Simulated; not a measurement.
**Gd2SO2 (Ce2O2S type): equation of state and elastic constants**

One table from this session's results is given with a row withheld; the runs are named, their logs left out.

Computed with an electronic-structure code (DFT r²SCAN, scalar-relativistic, plane waves, PAW, unless a step's input says otherwise).

2 further runs of the same task are left out: 1 that didn't finish, 1 set aside as unsound or not needed.

### The structure to begin with

Symmetry: P-3m1, No. 164, trigonal system. The conventional cell has a = 3.854 Å, b = 3.854 Å, c = 6.670 Å, α = 90.00°, β = 90.00°, γ = 120.00°. Gd (site symmetry 3m) has 4 O at 2.30 to 2.32 Å and 3 S at 2.91 Å as nearest neighbours. O (site symmetry 3m) has 4 Gd at 2.30 to 2.32 Å as nearest neighbours. S (site symmetry -3m) is surrounded by 6 Gd at 2.91 Å.

As a file:

```cif
data_structure
_symmetry_space_group_name_H-M 'P 1'
_symmetry_Int_Tables_number 1
_cell_length_a 3.8538
_cell_length_b 3.8538
_cell_length_c 6.6701
_cell_angle_alpha 90.000
_cell_angle_beta 90.000
_cell_angle_gamma 120.000
_cell_volume 85.79
loop_
_atom_site_label
_atom_site_type_symbol
_atom_site_fract_x
_atom_site_fract_y
_atom_site_fract_z
_atom_site_occupancy
Gd1 Gd 0.33333 0.66667 0.28166 1
Gd2 Gd 0.66667 0.33333 0.71834 1
O1 O 0.33333 0.66667 0.62874 1
O2 O 0.66667 0.33333 0.37126 1
S1 S 0.00000 0.00000 0.00000 1
```

An earlier run at r²SCAN left this cell at 17.158 Å³/atom and -0.01 GPa (8×8×4 mesh).

Volume factors to run: 0.980, 1.020, 0.960, 1.040, 1.070.

Set-up of the first run:

File input.yaml:

```yaml
crystal:
  lattice:
    - [3.8279132302, 0.0, 0.0]
    - [-1.9139566151, 3.3150701008, 0.0]
    - [0.0, 0.0, 6.6253427229]
  atoms:
    - { symbol: Gd, position: [0.3333333333, 0.6666666667, 0.2816575355], spin: 7.55 }
    - { symbol: Gd, position: [0.6666666667, 0.3333333333, 0.7183424645], spin: 7.55 }
    - { symbol: O, position: [0.3333333333, 0.6666666667, 0.62874318] }
    - { symbol: O, position: [0.6666666667, 0.3333333333, 0.37125682] }
    - { symbol: S, position: [0.0, 0.0, 0.0] }
basis:
  ecutwfc: 500
  ecutrho_ratio: 4
kpoints:
  mp_grid: { grid: [8, 8, 4] }
hamiltonian:
  xc: r2scan
scf:
  occupations: { method: gaussian, width: 0.05 }
output:
  forces: true
  stress: true
  eigenvalues: true
  populations: true
magnetization:
  spin_polarized: true
relax:
  f_tol: 0.01
  max_steps: 40
  cell: { stress_tol: 0.1, fix: [volume] }
```

Command:

```bash
$ dft run input.yaml --threads 4 --pin off --max-ram 8192MiB --backend cpu --events-out ev --progress --plain --runs-dir out
```

Among the steps run: Volume × 0.980; At 1.020 of the relaxed volume; At 0.960 of the relaxed volume; At 1.040 of the relaxed volume; Volume × 1.070.

One of the session's tables, all rows but one given; the rest of the session is left out.

It belongs to the step «The fit». 

| volume (Å³/atom) | energy (meV/atom) | pressure (GPa) | gap (eV) | moment of atom 1 (μB) |
| --- | --- | --- | --- | --- |
| 16.472 | 11.13 | 5.40 | 3.04 | 6.85 |
| 16.815 | 2.68 | 2.55 | 3.01 | 6.85 |
| 17.158 | 0.00 | -0.01 | 2.97 | 6.86 |
| 17.501 | ? | ? | ? | ? |
| 17.844 | 9.74 | -4.38 | 2.87 | 6.87 |
| 18.359 | 28.27 | -7.08 | 2.79 | 6.88 |

Q: Estimate the row for volume (Å³/atom) = 17.501 from the others.

Worked estimate for «energy (meV/atom)». A straight line through the neighbours (17.158, 0.00) and (17.844, 9.74) gives 0.00 + (9.74 − 0.00) × (17.501 − 17.158) / (17.844 − 17.158) = 4.87; a parabola fitted to 4 rows on both sides gives 2.63.

The run gave: energy (meV/atom): 2.54; pressure (GPa): -2.31; gap (eV): 2.92; moment of atom 1 (μB): 6.87. In «energy (meV/atom)» the line misses by +2.33 and the parabola by +0.09.

To keep in mind: Warnings in the runs' records: stability check not made.

Time and hardware: 7 of the runs behind this (inputs of 5 atoms) needed 56 s to 11 min of wall time each (median 86 s), on 4 threads of Arm Neoverse V1. For example: r2SCAN fixed-volume relaxation (5 runs), 73 to 89 s each; r2SCAN elastic-constant run, 11 min. The times give a sense of scale, and aren't a controlled comparison. The hosts were shared, and the program was a development build.
